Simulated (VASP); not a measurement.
# P (Fm-3m) in VASP: single point with PBE

Aim: the single point of P with PBE.

Everything below comes from runs of VASP 6.6.1. Logs are shortened: lines on timing, memory, paths and dates and some standing lists are left out, and cuts for length are marked.

### 1 The undisturbed crystal

Symmetry: Fm-3m, No. 225, cubic system. Conventional cell: a = 3.876 Å, b = 3.876 Å, c = 3.876 Å, α = 90.00°, β = 90.00°, γ = 90.00°. Around P (site symmetry m-3m) lie 12 P at 2.74 Å.

This isn't the form of P at room conditions, which is orthorhombic.

### 2 Single point, PBE (volume scaled by 0.98)

INCAR

```
SYSTEM = P
ALGO = Normal ; EDIFF = 1E-7
ENCUT = 520 ; GGA = PE
ISIF = 2 ; ISMEAR = -1
LASPH = .TRUE. ; LCHARG = .FALSE.
LREAL = .FALSE. ; LWAVE = .FALSE.
NBANDS = 8 ; NELM = 60
PREC = Accurate ; SIGMA = 0.05
```

KPOINTS

```
k-points
0
G
  20 20 20
  0 0 0
```

POSCAR

```
P
1.0
    0.0000000000      1.9248655792      1.9248655792
    1.9248655792      0.0000000000      1.9248655792
    1.9248655792      1.9248655792      0.0000000000
P
1
Direct
    0.0000000000      0.0000000000      0.0000000000
```

Potentials or basis: VASP PAW PBE potentials, release 64 (P).

The run is started by

```sh
cat potpaw_PBE.64/P/POTCAR > POTCAR
mpirun -np 1 vasp_std > vasp.out
```

OUTCAR:

```text
SYSTEM = P
   EDIFF = 1E-7
   ENCUT = 520
   GGA = PE
   ISIF = 2
   ISMEAR = -1
   LASPH = .TRUE.
   LREAL = .FALSE.
   NELM = 60
   PREC = Accurate

 ion  position               nearest neighbor table
   1  0.000  0.000  0.000-

  LATTYP: Found a face centered cubic cell.
 ALAT       =     3.8497311584

  Lattice vectors:

 A1 = (   0.0000000000,   1.9248655792,   1.9248655792)
 A2 = (   1.9248655792,   0.0000000000,   1.9248655792)
 A3 = (   1.9248655792,   1.9248655792,   0.0000000000)

Analysis of symmetry for initial positions (statically):
=====================================================================
 Subroutine PRICEL returns:
 Original cell was already a primitive cell.

 Routine SETGRP: Setting up the symmetry group for a
 face centered cubic supercell.

 Subroutine GETGRP returns: Found 48 space group operations
 (whereof 48 operations were pure point group operations)
 out of a pool of 48 trial point group operations.

The static configuration has the point symmetry O_h .

Analysis of symmetry for dynamics (positions and initial velocities):
=====================================================================
 Subroutine PRICEL returns:
 Original cell was already a primitive cell.

 Routine SETGRP: Setting up the symmetry group for a
 face centered cubic supercell.

 Subroutine GETGRP returns: Found 48 space group operations
 (whereof 48 operations were pure point group operations)
 out of a pool of 48 trial point group operations.

The dynamic configuration has the point symmetry O_h .

 Subroutine INISYM returns: Found 48 space group operations
 (whereof 48 operations are pure point group operations),
 and found     1 'primitive' translations

----------------------------------------------------------------------------------------

                                     Primitive cell

  volume of cell :      14.2637

  direct lattice vectors                    reciprocal lattice vectors
     0.000000000  1.924865579  1.924865579    -0.259758398  0.259758398  0.259758398
     1.924865579  0.000000000  1.924865579     0.259758398 -0.259758398  0.259758398
     1.924865579  1.924865579  0.000000000     0.259758398  0.259758398 -0.259758398

  length of vectors
     2.722171008  2.722171008  2.722171008     0.449914744  0.449914744  0.449914744

  position of ions in fractional coordinates (direct lattice)
     0.000000000  0.000000000  0.000000000

  ion indices of the primitive-cell ions
   primitive index   ion index
                 1           1

----------------------------------------------------------------------------------------

 KPOINTS: k-points

Automatic generation of k-mesh.
 Grid dimensions read from file:
 generate k-points for:   20   20   20

 Generating k-lattice:

  Cartesian coordinates                     Fractional coordinates (reciprocal lattice)
    -0.012987920  0.012987920  0.012987920     0.050000000  0.000000000  0.000000000
     0.012987920 -0.012987920  0.012987920     0.000000000  0.050000000  0.000000000
     0.012987920  0.012987920 -0.012987920     0.000000000  0.000000000  0.050000000

  Length of vectors
     0.022495737  0.022495737  0.022495737

  Shift w.r.t. Gamma in fractional coordinates (k-lattice)
     0.000000000  0.000000000  0.000000000

 Subroutine IBZKPT returns following result:
 ===========================================

 Found    256 irreducible k-points:

 Following reciprocal coordinates:
            Coordinates               Weight
  0.000000  0.000000  0.000000      1.000000
  0.050000  0.000000  0.000000      8.000000
  0.100000  0.000000  0.000000      8.000000
  0.150000  0.000000  0.000000      8.000000
  0.200000  0.000000  0.000000      8.000000
  0.250000  0.000000  0.000000      8.000000
[... 16 lines left out ...]
 -0.400000  0.050000  0.000000     24.000000
 -0.350000  0.050000  0.000000     24.000000
 [... further k-points ...]
   k-points           NKPTS =    256   k-points in BZ     NKDIM =    256   number of bands    NBANDS=      8
   number of dos      NEDOS =    301   number of ions     NIONS =      1
   total plane-waves  NPLWV =   8000
   dimension x,y,z NGX =    20 NGY =   20 NGZ =   20
   dimension x,y,z NGXF=    40 NGYF=   40 NGZF=   40
   ions per type =               1
   NGX,Y,Z   is equivalent  to a cutoff of  12.21, 12.21, 12.21 a.u.
   NGXF,Y,Z  is equivalent  to a cutoff of  24.43, 24.43, 24.43 a.u.
 SYSTEM =  P
   PREC   = accura    normal or accurate (medium, high low for compatibility)
   ISTART =      0    job   : 0-new  1-cont  2-samecut
   ICHARG =      2    charge: 1-file 2-atom 10-const
   ISPIN  =      1    spin polarized calculation?
   LNONCOLLINEAR =      F non collinear calculations
   LSORBIT =      F    spin-orbit coupling
   LASPH  =      T    aspherical Exc in radial PAW
   ENCUT  =  520.0 eV  38.22 Ry    6.18 a.u.   5.06  5.06  5.06*2*pi/ulx,y,z
   NELM   =     60;   NELMIN=  2; NELMDL= -5     # of ELM steps
   EDIFF  = 0.1E-06   stopping-criterion for ELM
   LREAL  =      F    real-space projection
   EDIFFG = 0.1E-05   stopping-criterion for IOM
   NSW    =      0    number of steps for IOM
   IBRION =     -1    ionic relax: 0-MD 1-quasi-New 2-CG
   NFREE  =      0    steps in history (QN), initial steepest desc. (CG)
   ISIF   =      2    stress and relaxation
   ISYM   =      2    0-nonsym 1-usesym 2-fastsym
   POTIM  = 0.5000    time-step for ionic-motion
   TEBEG  =    0.0;   TEEND  =   0.0 temperature during run
   PSTRESS=    0.0 pullay stress
   NELECT =       5.0000    total number of electrons
   NUPDOWN=      -1.0000    fix difference up-down
   EMIN   =  10.00;   EMAX   =-10.00  energy-range for DOS
   EFERMI =   0.00;   METHOD = LEGACY
   ISMEAR =    -1;   SIGMA  =   0.05  broadening in eV -4-tet -1-fermi 0-gaus
   EFERMI_NEDOS =   21; number of points for ismear=-14 and -15
   IALGO  =     38    algorithm
   IMIX   =      4    mixing-type and parameters
     AMIX     =   0.40;   BMIX     =  1.00
     AMIX_MAG =   1.60;   BMIX_MAG =  1.00
  volume/ion in A,a.u.               =      14.26        96.26
  Fermi-wavevector in a.u.,A,eV,Ry     =   1.154306  2.181323 18.128718  1.332423
  Thomas-Fermi vector in A             =   2.290944
   LORBIT       =      0    0 simple, 1 ext, 2 COOP (PROOUT), +10 PAW based schemes
   GGA     = PE    functional components
   LHFCALC =     F    Hartree Fock is set to
   AEXX    =    0.0000 exact exchange contribution
   IVDW    =     0    specifies the selected vdW correction
   LEPSILON=     F    determine dielectric tensor
   LRPA    =     F    only Hartree local field effects (RPA)
 non-spin polarized calculation
  energy-cutoff  :      520.00
  volume of cell :       14.26
 maximum number of plane-waves:       392
   NGX = 11   NGY = 11   NGZ = 11

 number of electron       4.9999999 magnetization

 Free energy of the ion-electron system (eV)
  ---------------------------------------------------
  ext. energy  EPLUGINS =         0.00000000
  ---------------------------------------------------
  free energy    TOTEN  =        -4.51805375 eV

  energy without entropy =       -4.51360702  energy(sigma->0) =       -4.51583038

 E-fermi :  10.0915     XC(G=0): -11.5694

 val. band max:       10.0885064884   @ k =  -0.4500   0.3500   0.1500
 cond. band min:      10.0955419580   @ k =  -0.4500   0.5000   0.0500
 fundamental gap:      0.0070354696
 Fermi energy:        10.0915017037

 k-point     1 :       0.0000    0.0000    0.0000
  band No.  band energies     occupation
      1      -6.4734      2.00000
      2      17.0313      0.00000
      3      17.0313      0.00000
      4      17.0313      0.00000
      5      21.5360      0.00000
      6      21.5360      0.00000
      7      21.5360      0.00000
      8      27.8757      0.00000

 k-point     2 :       0.0500    0.0000    0.0000
  band No.  band energies     occupation
      1      -6.4024      2.00000
      2      16.3963      0.00000
      3      16.9173      0.00000
      4      16.9173      0.00000
      5      21.6197      0.00000
      6      21.7244      0.00000
      7      21.7244      0.00000
      8      27.5983      0.00000

 k-point     3 :       0.1000    0.0000    0.0000
  band No.  band energies     occupation
      1      -6.1897      2.00000
      2      14.8991      0.00000
      3      16.6324      0.00000
      4      16.6324      0.00000
      5      21.6722      0.00000
      6      22.1968      0.00000
      7      22.1968      0.00000
      8      26.9766      0.00000

 k-point     4 :       0.1500    0.0000    0.0000
  band No.  band energies     occupation
      1      -5.8359      2.00000
      2      13.0569      0.00000
      3      16.2801      0.00000
      4      16.2801      0.00000
      5      21.5848      0.00000
      6      22.7001      0.00000
      7      22.7001      0.00000
      8      26.4359      0.00000

 k-point     5 :       0.2000    0.0000    0.0000
  band No.  band energies     occupation
      1      -5.3428      2.00000
      2      11.1179      0.00000
      3      15.9340      0.00000
      4      15.9340      0.00000
      5      21.4217      0.00000
      6      22.8393      0.00000
      7      22.8393      0.00000
      8      26.4616      0.00000
[... 177 lines left out ...]
 k-point    22 :      -0.4500    0.0500    0.0000
  band No.  band energies     occupation
      1      -0.7330      2.00000
      2       2.2847      2.00000
      3      14.3555      0.00000
      4      14.9342      0.00000
      5      20.3983      0.00000
      6      20.8176      0.00000
      7      21.3362      0.00000
      8      27.0025      0.00000

 k-point    23 :      -0.4000    0.0500    0.0000
  band No.  band energies     occupation
      1      -1.6794      2.00000
      2       3.5270      2.00000
      3      14.2761      0.00000
      4      15.1478      0.00000
      5      20.7543      0.00000
      6      20.8740      0.00000
      7      21.3402      0.00000
      8      27.2510      0.00000

 k-point    24 :      -0.3500    0.0500    0.0000
  band No.  band energies     occupation
      1      -2.6849      2.00000
      2       5.0787      2.00000
      3      14.2724      0.00000
      4      15.4011      0.00000
      5      21.1085      0.00000
      6      21.2262      0.00000
      7      21.4027      0.00000
      8      27.6659      0.00000

 [... further k-points ...]

------------------------ aborting loop because EDIFF is reached ----------------------------------------

  FORCE on cell =-STRESS in cart. coord.  units (eV):
  Direction    XX          YY          ZZ          XY          YZ          ZX
  --------------------------------------------------------------------------------------
  -------------------------------------------------------------------------------------
  Total        0.1541769      0.1541769      0.1541769     -0.0000000     -0.0000000      0.0000000
  in kB       17.3180392     17.3180392     17.3180392     -0.0000000     -0.0000000      0.0000000
  external PRESSURE =      17.3180392 kB  Pullay stress =       0.0000000 kB

 VOLUME and BASIS-vectors are now :
 -----------------------------------------------------------------------------
  energy-cutoff  :      520.00
  volume of cell :       14.26
      direct lattice vectors                 reciprocal lattice vectors
     0.000000000  1.924865579  1.924865579    -0.259758398  0.259758398  0.259758398
     1.924865579  0.000000000  1.924865579     0.259758398 -0.259758398  0.259758398
     1.924865579  1.924865579  0.000000000     0.259758398  0.259758398 -0.259758398

 POSITION                                       TOTAL-FORCE (eV/Angst)
 -----------------------------------------------------------------------------------
      0.00000      0.00000      0.00000        -0.000000     -0.000000      0.000000
 -----------------------------------------------------------------------------------
    total drift:                                0.000000      0.000000     -0.000000

  FREE ENERGIE OF THE ION-ELECTRON SYSTEM (eV)
  ---------------------------------------------------
  free  energy   TOTEN  =        -4.5180537466 eV

  energy  without entropy=       -4.5136070161  energy(sigma->0) =       -4.51583038
```

It took 29 s on 1 thread of AMD EPYC 7R43 (Zen 3), shared host; peak memory 0.09 GiB.

Results:

| Property | Result |
| --- | --- |
| Free energy | -4.5181 eV |
| Pressure | 1.7 GPa |
| Band gap on the k mesh | none (metal or under the smearing width) |
